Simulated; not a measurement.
## EuS (NiAs-type structure): what the numbers say

Method: PBE, scalar-relativistic; collinear spin; PAW, 420 eV, Γ-centred 10×10×6 mesh, 0.05 eV Gaussian smearing. The datasets are the program's generated set soft_2.

This is a trial structure: such lanthanide and actinide compounds mostly take the rock-salt structure.

The relaxed structure (symmetry read at 0.01 Å). The structure is hexagonal, space group P6_3/mmc (No. 194). The conventional cell has a = 4.085 Å, b = 4.085 Å, c = 7.135 Å, α = 90.00°, β = 90.00°, γ = 120.00°. Eu (site symmetry -3m) has 6 S at 2.96 Å as nearest neighbours. Around S (site symmetry -6m2) lie 6 Eu at 2.96 Å. (Shells end 15 % past the nearest neighbour.)

Results at this level of theory:

```
Volume                                                : 25.77 Å³/atom
Band gap                                              : zero (metallic)
Density of states at the Fermi level                  : about 0.3 states/(eV·atom)
Magnetic state                                        : ferromagnetic
Site spin moments                                     : Eu 6.77; S -0.06 μB
Spin moment of the cell                               : 14.00 μB
Bader charges                                         : Eu 1.40; S -1.40 e
f electrons (orthogonalised atomic orbitals)          : Eu 6.86
Formation energy from the elements (0 K, uncorrected) : -2.06 eV/atom
Bulk modulus (Birch–Murnaghan)                        : 50 GPa
Pressure derivative B0′                               : 4.7
```

Formal charges Eu²⁺, S²⁻ leave Eu²⁺ with an open 4f⁷ shell. Exchange should fill one spin channel of a half-filled shell and leave an insulator, so a metal points to the functional or the structure. The run still finds no gap: within 0.1 eV of the Fermi level the projected states are 85 % Eu 4f.

Hund's first rule gives Eu²⁺ with 7 f electrons 7 unpaired spins, a spin moment of 7 μB; the run has 6.77 μB on Eu (atomic spheres) and 6.86 f electrons on orthogonalised orbitals. The moment is close to the ion's, so in this run the shell is localised and nearly fully polarised.

Task: How ionic is it?

Result: Bader charges against formal ones: Eu +1.40 (+2), S −1.40 (−2). The cations give up 70 % of the formal charge; Bader charges stay under formal ones because the anions' density reaches into the cations' basins.

Task: How stiff is it, in energy terms?

Result: B0·V0 = 50.1 GPa × 25.77 Å³ = 8.06 eV/atom sets the scale: near the minimum ΔE ≈ ½ B0 V0 x², with x = V/V0 − 1, and a pressure of 0.5 GPa squeezes the volume by about 1 %. At the ends of the curve: x = −5.5 % predicts 12.2 meV/atom and the run gives 13.5; x = +10.0 % predicts 40.3 meV/atom and the run gives 33.7. The lopsidedness is anharmonic: atoms resist being pushed together more than being pulled apart.

Semilocal functionals without a Hubbard U often give a metal, as here, for f-electron compounds that are insulators. These numbers lack spin–orbit coupling. The run wasn't fully tested for a lower electronic state. Site moments are of spin, integrated over atomic spheres.

Cost: 8 of the runs behind this (inputs of 4 atoms) took 29 to 60 s of wall time each (median 45 s), on 2 threads of Arm Neoverse V2. Launch command: `dft run input.yaml --threads 2 --pin off --max-ram 2662MiB --backend cpu --events-out ev --progress --plain --runs-dir out`. The hosts were shared with other jobs. The program was a development build.
